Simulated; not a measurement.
Level of theory: DFT PBE, scalar-relativistic, plane waves, PAW. Cutoff 420 eV, Γ-centred meshes of about 0.25 Å⁻¹ or finer for metals and 0.3 Å⁻¹ for insulators (2π included), Gaussian smearing. No spin polarisation.

All energies are static (0 K, no zero-point motion).

Compare these two cells of Mg3Se4, each relaxed at this level.

A. Space group C2/m (No. 12), monoclinic, a = 15.027 Å, b = 3.226 Å, c = 7.215 Å, β = 116.1°. Around Mg on a site of symmetry 2/m lie 6 Se at 2.72–2.79 Å, 2 Mg at 3.23 Å and 2 Mg at 3.46 Å; Mg on a site of symmetry m is surrounded by 6 Se at 2.69–2.86 Å, 2 Mg at 3.23 Å and 3 Mg at 3.46–3.62 Å; Se on its first site is surrounded by 5 Mg at 2.72–2.86 Å; Se on its second site has 4 Mg at 2.69–2.79 Å and 2 Se at 3.23 Å.

B. Space group P-3m1 (No. 164), trigonal, a = 4.036 Å, c = 11.261 Å. Mg on a site of symmetry -3m has 6 Se at 2.80 Å; Mg on a site of symmetry 3m is surrounded by 3 Se at 2.65 Å and 3 Se at 2.84 Å; Se on its first site is surrounded by 6 Mg at 2.80–2.84 Å; Se on its second site is surrounded by 1 Se at 2.40 Å and 3 Mg at 2.65 Å.

Question: Which would you expect to be lower, and how large is the difference?

Answer: B is lower, by 140 meV/atom. A has space group C2/m (No. 12), 22.4 Å³/atom and no gap on its mesh; B has space group P-3m1 (No. 164), 22.7 Å³/atom and a gap of 0.72 eV. B holds Se–Se pairs (shortest 2.40 Å); in A the shortest Se–Se distance is 3.23 Å. Both come from trial cells of a structure search.

Kohn–Sham gaps at this level usually fall short of measured ones. With atoms moved at random, B came back. A had no clear such test and can be a saddle point.

Wall-clock times, where recorded: PBE cell relaxation (2 runs, 7 atoms), 2.2 to 10 min each on one thread; PBE phonon run, 29 min on 3 threads. They ran on Arm Neoverse V2. Launch command of the longest: `dft run input.yaml --threads 3 --pin off --max-ram 7680MiB --backend cpu --events-out ev --progress --plain --runs-dir out`. Each time covers all that its run computed. The hosts were shared, so the times are rough. The program was a development build.
